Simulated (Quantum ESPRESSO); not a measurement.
# GaN (F-43m): modes at Γ and the response to a field, part 2 of 4

Which modes does GaN (F-43m) have at the zone centre?

Quantum ESPRESSO 7.5; DFT LDA, scalar-relativistic, plane waves, PseudoDojo norm-conserving pseudopotentials.

So far. Step 2 (A probe with smearing): A gap of 1.8 eV opens on this mesh, so the crystal is taken as an insulator; the start stands at -6.9 GPa. Step 4 (Self-consistent run for the response): The cell stands at 0.031 GPa, close enough for phonons.

## Step 5: Linear response at Γ

At q = 0 one unit cell holds all displacements; symmetry groups them into irreducible representations that are solved one by one. The response to a field gives ε∞ and the Born charges, which polar modes need.

Contents of ph.in:

```
phonons
&inputph
   prefix = 'x'
   outdir = './tmp'
   fildyn = 'g.dyn'
   tr2_ph = 1.0d-18
   epsil = .true.
/
0.000000000000 0.000000000000 0.000000000000
```

Run with:

```console
OMP_NUM_THREADS=1 mpirun -n 4 ph.x -nk 4 -in ph.in > ph.out
```

What it wrote:

```text
[banners, grids, parts of the stress and lines that vanish by symmetry left out]
[banner, memory and clock lines left out]
Program PHONON v.7.5

     ./tmp/x.save/

     IMPORTANT: XC functional enforced from input :
     Exchange-correlation= PW
                           (   1   4   0   0   0   0   0)
     Any further DFT definition will be discarded
     Please, verify this is what you really want

     G-vector sticks info

     Reading collected, re-writing distributed wavefunctions in ./tmp/

     Number and degeneracy of irreps per q-point
       N         xq(1)         xq(2)         xq(3)   N irreps
       1   0.000000000   0.000000000   0.000000000       2
        3   3

     Calculation of q =    0.0000000   0.0000000   0.0000000

     phonons

     bravais-lattice index     =            2
     lattice parameter (alat)  =       8.4146  a.u.
     unit-cell volume          =     148.9510 (a.u.)^3
     number of atoms/cell      =            2
     number of atomic types    =            2
     kinetic-energy cut-off    =      92.0000  Ry
     charge density cut-off    =     368.0000  Ry
     convergence threshold     =      1.0E-18
     beta                      =       0.7000
     number of iterations used =            4
     Exchange-correlation= PW
                           (   1   4   0   0   0   0   0)

     celldm(1)=    8.41462  celldm(2)=    0.00000  celldm(3)=    0.00000
     celldm(4)=    0.00000  celldm(5)=    0.00000  celldm(6)=    0.00000

     crystal axes: (cart. coord. in units of alat)
               a(1) = ( -0.5000  0.0000  0.5000 )
               a(2) = (  0.0000  0.5000  0.5000 )
               a(3) = ( -0.5000  0.5000  0.0000 )

     reciprocal axes: (cart. coord. in units 2 pi/alat)
               b(1) = ( -1.0000 -1.0000  1.0000 )
               b(2) = (  1.0000  1.0000  1.0000 )
               b(3) = ( -1.0000  1.0000 -1.0000 )

     Atoms inside the unit cell:

     Cartesian axes

     site n.  atom      mass           positions (alat units)
        1  Ga     69.7230   tau(    1) = (    0.00000    0.00000    0.00000  )
        2  N      14.0070   tau(    2) = (   -0.75000    0.75000    0.75000  )

     Computing dynamical matrix for
                    q = (   0.0000000   0.0000000   0.0000000 )

     25 Sym.Ops. (with q -> -q+G )

     G cutoff =  660.0200  (  17933 G-vectors)     FFT grid: ( 40, 40, 40)
     number of k points=    72
                       cart. coord. in units 2pi/alat
        k(    1) = (   0.0000000   0.0000000   0.0000000), wk =   0.0011574
        k(    2) = (  -0.0833333   0.0833333  -0.0833333), wk =   0.0092593
        k(    3) = (  -0.1666667   0.1666667  -0.1666667), wk =   0.0092593
        [... further k-points left out ...]

     PseudoPot. # 1 for Ga read from file:
     ./pseudo/Ga.upf
     Pseudo is Norm-conserving + core correction, Zval = 13.0
     Using radial grid of 1858 points,  6 beta functions with:
                l(1) =   0
                l(2) =   0
                l(3) =   1
                l(4) =   1
                l(5) =   2
                l(6) =   2

     PseudoPot. # 2 for N  read from file:
     ./pseudo/N.upf
     Pseudo is Norm-conserving + core correction, Zval =  5.0
     Using radial grid of 1058 points,  4 beta functions with:
                l(1) =   0
                l(2) =   0
                l(3) =   1
                l(4) =   1

     Mode symmetry, T_d (-43m)  point group:

     Electric field:
     Dielectric constant
     Born effective charges as d Force / d E

     Atomic displacements:
     There are    2 irreducible representations

     Representation     1      3 modes -  To be done

     Representation     2      3 modes -  To be done

     Alpha used in Ewald sum =   2.8000

     Electric Fields Calculation

      iter #   1   av.it.:   8.0
      thresh= 1.000E-02 alpha_mix =  0.700 |ddv_scf|^2 =  1.914E-08

      iter #   2   av.it.:  16.7
      thresh= 1.384E-05 alpha_mix =  0.700 |ddv_scf|^2 =  1.236E-09

      iter #   3   av.it.:  16.6
      thresh= 3.516E-06 alpha_mix =  0.700 |ddv_scf|^2 =  7.569E-11

      iter #   4   av.it.:  16.6
      thresh= 8.700E-07 alpha_mix =  0.700 |ddv_scf|^2 =  7.528E-13

      iter #   5   av.it.:  15.8
      thresh= 8.677E-08 alpha_mix =  0.700 |ddv_scf|^2 =  3.144E-14

      iter #   6   av.it.:  15.6
      thresh= 1.773E-08 alpha_mix =  0.700 |ddv_scf|^2 =  2.419E-16

      iter #   7   av.it.:  16.1
      thresh= 1.555E-09 alpha_mix =  0.700 |ddv_scf|^2 =  7.189E-18

      iter #   8   av.it.:  16.6
      thresh= 2.681E-10 alpha_mix =  0.700 |ddv_scf|^2 =  2.605E-20

     End of electric fields calculation

          Dielectric constant in cartesian axis

          (       5.764066892      -0.000000000       0.000000000 )
          (      -0.000000000       5.764066892      -0.000000000 )
          (      -0.000000000      -0.000000000       5.764066892 )

          Effective charges (d Force / dE) in cartesian axis without acoustic sum rule applied (asr)

           atom    1  Ga    Mean Z*:        2.64527
      Ex  (        2.64527       -0.00000       -0.00000 )
      Ey  (       -0.00000        2.64527        0.00000 )
      Ez  (       -0.00000        0.00000        2.64527 )
           atom    2  N     Mean Z*:       -2.64579
      Ex  (       -2.64579        0.00000        0.00000 )
      Ey  (        0.00000       -2.64579       -0.00000 )
      Ez  (       -0.00000       -0.00000       -2.64579 )

          Effective charges Sum: Mean:       -0.00052
             -0.00052       -0.00000       -0.00000
             -0.00000       -0.00052        0.00000
             -0.00000        0.00000       -0.00052

          Effective charges (d Force / dE) in cartesian axis with asr applied:
           atom    1  Ga    Mean Z*:        2.64553
      E*x (        2.64553       -0.00000       -0.00000 )
      E*y (       -0.00000        2.64553        0.00000 )
      E*z (       -0.00000        0.00000        2.64553 )
           atom    2  N     Mean Z*:       -2.64553
      E*x (       -2.64553        0.00000        0.00000 )
      E*y (        0.00000       -2.64553       -0.00000 )
      E*z (        0.00000       -0.00000       -2.64553 )

     Representation #   1 modes #   1   2   3

     Self-consistent Calculation

      iter #   1   av.it.:   8.9
      thresh= 1.000E-02 alpha_mix =  0.700 |ddv_scf|^2 =  3.922E-07

      iter #   2   av.it.:  16.0
      thresh= 6.263E-05 alpha_mix =  0.700 |ddv_scf|^2 =  7.717E-09

      iter #   3   av.it.:  16.6
      thresh= 8.785E-06 alpha_mix =  0.700 |ddv_scf|^2 =  2.233E-10

      iter #   4   av.it.:  16.5
      thresh= 1.494E-06 alpha_mix =  0.700 |ddv_scf|^2 =  1.162E-11

      iter #   5   av.it.:  16.2
      thresh= 3.408E-07 alpha_mix =  0.700 |ddv_scf|^2 =  1.033E-13

      iter #   6   av.it.:  16.0
      thresh= 3.214E-08 alpha_mix =  0.700 |ddv_scf|^2 =  4.299E-16

[...]
End of self-consistent calculation

     Convergence has been achieved

     Representation #   2 modes #   4   5   6

     Self-consistent Calculation

[...]
iter #   2   av.it.:  17.1
      thresh= 2.239E-04 alpha_mix =  0.700 |ddv_scf|^2 =  6.987E-07

      iter #   3   av.it.:  16.7
      thresh= 8.359E-05 alpha_mix =  0.700 |ddv_scf|^2 =  2.235E-09

      iter #   4   av.it.:  16.8
      thresh= 4.728E-06 alpha_mix =  0.700 |ddv_scf|^2 =  1.442E-11

      iter #   5   av.it.:  16.1
      thresh= 3.798E-07 alpha_mix =  0.700 |ddv_scf|^2 =  4.435E-14

      iter #   6   av.it.:  16.2
      thresh= 2.106E-08 alpha_mix =  0.700 |ddv_scf|^2 =  7.463E-16

      iter #   7   av.it.:  16.1
      thresh= 2.732E-09 alpha_mix =  0.700 |ddv_scf|^2 =  6.812E-18

      iter #   8   av.it.:  16.1
      thresh= 2.610E-10 alpha_mix =  0.700 |ddv_scf|^2 =  1.908E-19

     End of self-consistent calculation

     Convergence has been achieved

     Number of q in the star =    1
     List of q in the star:
          1   0.000000000   0.000000000   0.000000000

          Dielectric constant in cartesian axis

          (       5.764066892      -0.000000000       0.000000000 )
          (      -0.000000000       5.764066892      -0.000000000 )
          (      -0.000000000      -0.000000000       5.764066892 )

          Effective charges (d Force / dE) in cartesian axis without acoustic sum rule applied (asr)

           atom    1  Ga    Mean Z*:        2.64527
      Ex  (        2.64527       -0.00000       -0.00000 )
      Ey  (       -0.00000        2.64527        0.00000 )
      Ez  (       -0.00000        0.00000        2.64527 )
           atom    2  N     Mean Z*:       -2.64579
      Ex  (       -2.64579        0.00000        0.00000 )
      Ey  (        0.00000       -2.64579       -0.00000 )
      Ez  (       -0.00000       -0.00000       -2.64579 )

          Effective charges Sum: Mean:       -0.00052
             -0.00052       -0.00000       -0.00000
             -0.00000       -0.00052        0.00000
             -0.00000        0.00000       -0.00052

          Effective charges (d Force / dE) in cartesian axis with asr applied:
           atom    1  Ga    Mean Z*:        2.64553
      E*x (        2.64553       -0.00000       -0.00000 )
      E*y (       -0.00000        2.64553        0.00000 )
      E*z (       -0.00000        0.00000        2.64553 )
           atom    2  N     Mean Z*:       -2.64553
      E*x (       -2.64553        0.00000        0.00000 )
      E*y (        0.00000       -2.64553       -0.00000 )
      E*z (        0.00000       -0.00000       -2.64553 )

     Diagonalizing the dynamical matrix

     q = (    0.000000000   0.000000000   0.000000000 )

 **************************************************************************
     freq (    1) =       0.041894 [THz] =       1.397444 [cm-1]
     freq (    2) =       0.041894 [THz] =       1.397444 [cm-1]
     freq (    3) =       0.041894 [THz] =       1.397444 [cm-1]
     freq (    4) =      16.606316 [THz] =     553.927071 [cm-1]
     freq (    5) =      16.606316 [THz] =     553.927071 [cm-1]
     freq (    6) =      16.606316 [THz] =     553.927071 [cm-1]
 **************************************************************************

     Mode symmetry, T_d (-43m)  point group:

     freq (   1-   3) =          1.4  [cm-1]   --> T_2  G_15 P_4   I+R
     freq (   4-   6) =        553.9  [cm-1]   --> T_2  G_15 P_4   I+R
```

Elapsed: 3.2 min, on 4 MPI ranks of Intel Xeon Platinum 8375C at 2.90GHz (Ice Lake), shared host; 13 min of CPU time.

Read from the output:

```yaml
miss_of_the_charge_sum_rule: 5.20e-4 e
largest_acoustic_frequency_at_the_zone_centre_before_the_sum_rule: 1.4 cm⁻¹
highest_optical_zone_centre_mode_no_lo_to_term: 553.9 cm⁻¹
lowest_optical_zone_centre_mode: 553.9 cm⁻¹
mean_high_frequency_dielectric_constant: 5.764
largest_born_charge_in_size_third_of_the_trace: 2.646 e
```

Born charge (rows field, columns displacement), before the sum rule (e), principal values of the symmetric part by kind of site:

| atom | atoms with these values | low | middle | high | mean |
| --- | --- | --- | --- | --- | --- |
| Ga1 | 1 | 2.65 | 2.65 | 2.65 | 2.65 |
| N2 | 1 | -2.65 | -2.65 | -2.65 | -2.65 |

In full for N2:

```
-2.65  0.00  0.00
 0.00 -2.65  0.00
 0.00  0.00 -2.65
```

High-frequency dielectric tensor:

```
5.76 0.00 0.00
0.00 5.76 0.00
0.00 0.00 5.76
```

The acoustic modes at Γ come out as far as 1.4 cm⁻¹ from zero, where they should vanish, a small numerical error; the Born charges miss their sum rule by 5.2e-4 e, which is good.

## Step 6: Zone-centre analysis

A rigid shift of the crystal must cost nothing, but grids and finite bases break this; the acoustic sum rule is imposed before the matrix is diagonalised again. With Born charges the intensities follow, and the static dielectric tensor.

Contents of dynmat.in:

```
&input
   fildyn = 'g.dyn'
   asr = 'simple'
   fileig = 'dynmat.eig'
   lperm = .true.
/
```

Run with:

```console
dynmat.x -in dynmat.in > dynmat.out
```

What it wrote:

```text
[banner, memory and clock lines left out]
Program DYNMAT v.7.5

     Reading Dynamical Matrix from file g.dyn
     ...Force constants read
     ...epsilon and Z* read
     A direction for q was not specified:TO-LO splitting will be absent

     Polarizability (A^3 units)
     multiply by 0.386395 for Clausius-Mossotti correction
         8.367870   -0.000000   -0.000000
        -0.000000    8.367870   -0.000000
         0.000000   -0.000000    8.367870

     IR activities are in (D/A)^2/amu units

# mode   [cm-1]    [THz]      IR
    1     -0.00   -0.0000    0.0000
    2     -0.00   -0.0000    0.0000
    3      0.00    0.0000    0.0000
    4    553.92   16.6061   13.8438
    5    553.92   16.6061   13.8438
    6    553.92   16.6061   13.8438

Electronic dielectric permittivity tensor (relative, adimensional)
         5.764067   -0.000000   -0.000000
        -0.000000    5.764067   -0.000000
         0.000000   -0.000000    5.764067

 ... with zone-center polar mode contributions
        10.123853    0.000000    0.000000
         0.000000   10.123853    0.000000
         0.000000    0.000000   10.123853
```

It took 0.59 s on 1 thread.

Numbers from this step:

| Quantity | Value |
| --- | --- |
| mean static dielectric constant | 10.12 |

Unit eigenvectors of the mass-weighted matrix after the sum rule; no LO-TO term. The modes at Γ (shares of kinetic energy by element, %):

| mode | frequency (cm⁻¹) | symmetry | Ga % | N % |
| --- | --- | --- | --- | --- |
| 1 | 0.0 | acoustic | 83 | 17 |
| 2 | 0.0 | acoustic | 83 | 17 |
| 3 | 0.0 | acoustic | 83 | 17 |
| 4 | 553.9 | T2 | 17 | 83 |
| 5 | 553.9 | T2 | 17 | 83 |
| 6 | 553.9 | T2 | 17 | 83 |

Displacements in mode 5 (553.9 cm⁻¹), the largest set to 1:
```
Ga1  0.00  0.00 -0.20
N2   0.00  0.00  1.00
```

Degenerate modes summed, no LO-TO term. Infrared lines, with heights relative to the strongest:

| position (cm⁻¹) | lines merged | label | IR intensity, relative |
| --- | --- | --- | --- |
| 554 | 3 | T2 | 100 |

Static dielectric tensor (ions relaxed, fixed cell):

```
10.12  0.00  0.00
 0.00 10.12  0.00
 0.00  0.00 10.12
```

The rule moves no optical mode by more than 0.1 cm⁻¹.

## Step 7: Modes along a direction of q (1 0 0)

A longitudinal polar mode sets up a macroscopic field that stiffens it; the term hangs on the direction from which q goes to zero.

Contents of dynmat.in:

```
&input
   fildyn = 'g.dyn'
   asr = 'simple'
   fileig = 'dynmat.eig'
   q(1) = 1.0
   q(2) = 0.0
   q(3) = 0.0
/
```

Run with:

```console
dynmat.x -in dynmat.in > dynmat.out
```

What it wrote:

```text
[banner, memory and clock lines left out]
Program DYNMAT v.7.5

     Reading Dynamical Matrix from file g.dyn
     ...Force constants read
     ...epsilon and Z* read

     Polarizability (A^3 units)
     multiply by 0.386395 for Clausius-Mossotti correction
         8.367870   -0.000000   -0.000000
        -0.000000    8.367870   -0.000000
         0.000000   -0.000000    8.367870

     IR activities are in (D/A)^2/amu units

# mode   [cm-1]    [THz]      IR
    1     -0.00   -0.0000    0.0000
    2     -0.00   -0.0000    0.0000
    3      0.00    0.0000    0.0000
    4    553.92   16.6061   13.8438
    5    553.92   16.6061   13.8438
    6    734.10   22.0078   13.8438
```

Elapsed: 0.58 s, on 1 thread.

Numbers from this step:

* highest mode moved by the LO-TO term: 734.1 cm⁻¹

Zone-centre frequencies as printed; negative means imaginary. Modes:

| mode | frequency (cm⁻¹) |
| --- | --- |
| 1 | 0 |
| 2 | 0 |
| 3 | 0 |
| 4 | 553.9 |
| 5 | 553.9 |
| 6 | 734.1 |

The field moves one mode, from 554 to 734 cm⁻¹; the others stay.

## Step 8: Self-consistent run for the response, volume × 0.94

Bonds stiffen under compression, so frequencies follow the volume; the atoms are not relaxed anew.

Contents of scf.in:

```
&control
   calculation = 'scf'
   prefix = 'x'
   outdir = './tmp'
   pseudo_dir = './pseudo'
   tprnfor = .true.
   tstress = .true.
/
&system
   ibrav = 2
   celldm(1) = 8.24284507
   nat = 2
   ntyp = 2
   ecutwfc = 92.0
   occupations = 'fixed'
   nbnd = 11
/
&electrons
   conv_thr = 1.0d-12
   mixing_beta = 0.7
   electron_maxstep = 100
/
ATOMIC_SPECIES
 Ga     69.7230  Ga.upf
 N      14.0070  N.upf
ATOMIC_POSITIONS crystal
 Ga     0.000000000   0.000000000   0.000000000
 N      0.750000000   0.750000000   0.750000000
K_POINTS automatic
 12 12 12 0 0 0
```

Run with:

```console
OMP_NUM_THREADS=1 mpirun -n 4 pw.x -nk 4 -in scf.in > scf.out
```

What it wrote:

```text
[banners, grids, parts of the stress and lines that vanish by symmetry left out]
[banner, memory and clock lines left out]
Program PWSCF v.7.5

[...]
kinetic-energy cutoff     =      92.0000  Ry
     charge density cutoff     =     368.0000  Ry
     scf convergence threshold =      1.0E-12
[...]
Exchange-correlation= SLA  PW   NOGX NOGC
                           (   1   4   0   0   0   0   0)
[...]
24 Sym. Ops. (no inversion) found
[...]
number of k points=    72
[...]
End of self-consistent calculation
[...]
highest occupied, lowest unoccupied level (ev):    11.8875   14.3083
!    total energy              =    -173.54532909 Ry
[...]
convergence has been achieved in  16 iterations
[...]
atom    1 type  1   force =     0.00000000    0.00000000    0.00000000
     atom    2 type  2   force =     0.00000000    0.00000000   -0.00000000
     Total force =     0.000000     Total SCF correction =     0.000000
[...]
total   stress  (Ry/bohr**3)                   (kbar)     P=      143.90
[...]
XML data file, charge density, pseudopotentials, collected wavefunctions
```

Elapsed: 8 s, on 4 MPI ranks; 31 s of CPU time.

Numbers from this step:

```yaml
volume_per_atom: 10.37 Å³
pressure: 14.39 GPa
gap_on_the_k_mesh: 2.421 eV
```

(Continued in part 3 of 4.)

[Host names and launcher messages were left out of these logs when they were recorded.]

[Logs are printed without paths, hosts, clocks, repeated set-up lines and the standing remarks that a program may print on its own settings, such as how far it seeks lower states.]

[Hosts, paths, dates, database ids (printed as entryN), source tags and the programs' standing remarks are cut or masked in the printed files.]
